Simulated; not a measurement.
Structure: NaScSe₂ as one 4-atom ordering (R-3m) on the rocksalt lattice, at its r2SCAN minimum. It is trigonal, R-3m (No. 166); conventional cell a = 3.927 Å, c = 20.638 Å, 22.96 Å³ an atom. Na is surrounded by 6 Se at 2.98 Å; Sc is surrounded by 6 Se at 2.72 Å; Se is surrounded by 3 Sc at 2.72 Å and 3 Na at 2.98 Å.

```cif
data_structure
_symmetry_space_group_name_H-M 'R-3m:H'
_symmetry_Int_Tables_number 166
_cell_length_a 3.9267
_cell_length_b 3.9267
_cell_length_c 20.6380
_cell_angle_alpha 90.000
_cell_angle_beta 90.000
_cell_angle_gamma 120.000
_cell_volume 275.58
loop_
_atom_site_label
_atom_site_type_symbol
_atom_site_symmetry_multiplicity
_atom_site_Wyckoff_symbol
_atom_site_fract_x
_atom_site_fract_y
_atom_site_fract_z
_atom_site_occupancy
Na1 Na 3 a 0.00000 0.00000 0.00000 1
Sc1 Sc 3 b 0.66667 0.33333 0.83333 1
Se1 Se 6 c 0.33333 0.66667 0.90654 1
```

3 runs of the program on this cell differ in the functional (and in the settings that go with it). Levels are in eV from each run's valence top; v1 is the last filled band, c1 the first empty one.

Run A, mean stress 0.0 GPa (compression positive):
```tsv
point	v5	v3	v1	c1	c2	c3
Γ	-1.76	-0.40	0.00	2.31	2.31	2.57
T	-1.95	-1.71	-0.10	2.32	2.32	2.74
H₂	-3.24	-2.20	-1.58	2.63	3.00	3.15
```

Run B, mean stress +0.9 GPa (compression positive):
```tsv
point	v5	v3	v1	c1	c2	c3
Γ	-1.73	-0.40	0.00	1.93	1.93	2.17
T	-2.00	-1.69	-0.10	1.94	1.94	2.31
H₂	-3.22	-2.18	-1.55	2.23	2.60	2.76
```

Run C, mean stress -3.6 GPa (compression positive):
```tsv
point	v5	v3	v1	c1	c2	c3
Γ	-1.75	-0.41	0.00	1.82	1.82	2.04
T	-2.08	-1.71	-0.10	1.83	1.83	2.18
H₂	-3.25	-2.20	-1.57	2.11	2.48	2.64
```

Question: Match the runs to LDA, PBE, r2SCAN.

Answer: A is r2SCAN, B is PBE, C is LDA. In order of the gap: LDA 1.16, PBE 1.28, r2SCAN 1.65 eV. The stress vanishes for r2SCAN, which relaxed the cell.

(Calculated; spin-unpolarised; the phase may be known or hypothetical.)

The runs are scalar-relativistic, without spin-orbit coupling.

Wall time of the runs with 4 atoms in the input: LDA single point, 5.7 s; PBE band structure, 7.2 s; r2SCAN single point, 13 s; PBE relaxation, 15 s; r2SCAN relaxation, 70 s. They ran on 2 threads of Arm Neoverse V2. Launch command: `dft run input.yaml --threads 2 --pin off --max-ram 2211MiB --backend cpu --events-out ev --progress --plain --runs-dir out`. Each time covers all that its run computed. The hosts were shared, so the times are rough. The program was a development build.
